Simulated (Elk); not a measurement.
# Eigenvalues along a path: a virtual crystal with nuclear charges 74.20

```
cell (Å)
  -1.5183 1.5183 1.5183
  1.5183 -1.5183 1.5183
  1.5183 1.5183 -1.5183
atom  nuclear charge  fractional position
  1  74.20  0.0000 0.0000 0.0000
```

This is a prototype cell at a chosen volume, and whether it is the ground state is a separate question.

All numbers are PBE results (scalar-relativistic) from Elk 11.2.3 (with local patches), with a Γ-centred 18×18×18 k mesh, Fermi–Dirac smearing of 0.054 eV, R·Kmax = 7.5, lmax = 8, sphere radii Z=74.20 2.36 bohr, no spin polarisation. Methods: all-electron APW+lo with Dirac cores.

Fractional nuclear charges stand for the mean of neighbouring elements (virtual-crystal approximation).

Spin–orbit coupling is left out of the bands (the Dirac cores keep it), which matters for the heavy atoms. Elk's basis wasn't converged run by run.

Path points, in fractions of the reciprocal vectors: Γ (0.000, 0.000, 0.000), H (0.500, -0.500, 0.500), N (0.000, 0.000, 0.500), P (0.250, 0.250, 0.250). The distance column jumps between branches of the path. Levels in eV from the Fermi level; bands 12 to 17, counted from the lowest band of the run. The gap is zero.

```
# k(1/Å) point b12 b13 b14 b15 b16 b17
0.000 Γ -10.65 -1.93 -1.93 -1.93 2.03 2.03
0.207 - -10.36 -1.95 -1.95 -1.80 1.58 2.19
0.414 - -9.57 -1.97 -1.97 -1.42 0.44 2.62
0.621 - -8.38 -1.92 -1.92 -1.00 -0.81 3.18
0.828 - -7.01 -2.48 -1.64 -1.64 0.02 3.60
1.035 - -5.81 -3.85 -1.07 -1.07 1.03 3.67
1.241 - -5.27 -5.03 -0.17 -0.17 2.17 3.86
1.448 - -5.98 -5.60 1.08 1.08 3.39 4.82
1.655 - -6.67 -6.35 2.63 2.63 4.46 6.45
1.862 - -7.09 -6.99 4.40 4.40 5.25 8.15
2.069 H -7.23 -7.23 5.54 5.54 5.54 8.95
2.278 - -7.06 -7.00 4.12 4.26 5.59 8.94
2.487 - -6.62 -6.35 1.83 2.06 5.74 8.83
2.696 - -6.11 -5.28 -0.31 0.24 5.97 8.43
2.905 - -6.05 -3.87 -2.12 -0.45 6.24 7.53
3.114 - -6.61 -3.49 -2.20 0.20 6.09 6.48
3.323 - -7.23 -4.33 -0.39 1.39 4.34 6.66
3.532 N -7.47 -4.62 0.83 2.04 3.15 6.73
3.741 - -7.41 -4.52 -0.01 2.15 2.99 5.90
3.950 - -7.34 -4.21 -1.43 1.96 2.68 4.12
4.159 - -7.63 -3.72 -2.39 1.53 2.20 2.39
4.368 - -8.51 -3.14 -2.47 0.49 1.22 2.18
4.577 - -9.57 -2.55 -2.15 -0.81 1.30 2.08
4.786 - -10.36 -2.10 -1.96 -1.65 1.75 2.04
4.995 Γ -10.65 -1.93 -1.93 -1.93 2.03 2.03
5.206 - -10.36 -2.06 -2.06 -1.59 1.90 1.90
5.417 - -9.55 -2.48 -2.48 -0.58 1.71 1.71
5.628 - -8.38 -3.11 -3.11 1.10 1.75 1.75
5.839 - -7.02 -3.73 -3.73 2.03 2.03 3.35
6.049 - -5.60 -4.14 -4.14 2.44 2.44 6.01
6.260 - -4.30 -4.29 -4.29 2.84 2.84 8.64
6.471 - -4.16 -4.16 -3.41 3.18 3.18 9.06
6.682 - -3.84 -3.84 -3.34 3.35 3.35 7.66
6.787 P -3.65 -3.65 -3.65 3.37 3.37 7.51
6.893 - -4.09 -3.46 -3.46 3.34 3.34 7.62
7.104 - -4.99 -3.19 -3.19 3.13 3.13 8.24
7.314 - -5.42 -3.23 -3.23 2.84 2.84 8.91
7.525 - -5.08 -3.72 -3.72 2.70 2.70 9.48
7.736 - -4.60 -4.60 -3.86 2.92 2.92 9.97
7.947 - -5.60 -5.60 -1.86 3.47 3.47 10.37
8.158 - -6.46 -6.46 0.78 4.25 4.25 10.48
8.368 - -7.03 -7.03 3.68 5.09 5.09 9.53
8.579 H -7.23 -7.23 5.54 5.54 5.54 8.95
10.371 P -3.65 -3.65 -3.65 3.37 3.37 7.51
10.475 - -3.95 -3.78 -3.28 3.33 3.36 7.64
10.682 - -4.65 -4.37 -2.38 3.02 3.31 8.56
10.889 - -5.83 -4.58 -1.29 2.61 3.25 9.44
11.095 - -6.84 -4.63 -0.15 2.27 3.19 7.91
11.302 - -7.40 -4.62 0.70 2.06 3.15 6.86
11.406 N -7.47 -4.62 0.83 2.04 3.15 6.73
```

The Elk run behind this took 43 s of wall time on one thread of Intel Xeon Platinum 8259CL (Skylake/Cascade Lake). Command: `OMP_NUM_THREADS=1 elk`. The host was shared, so the time is rough.
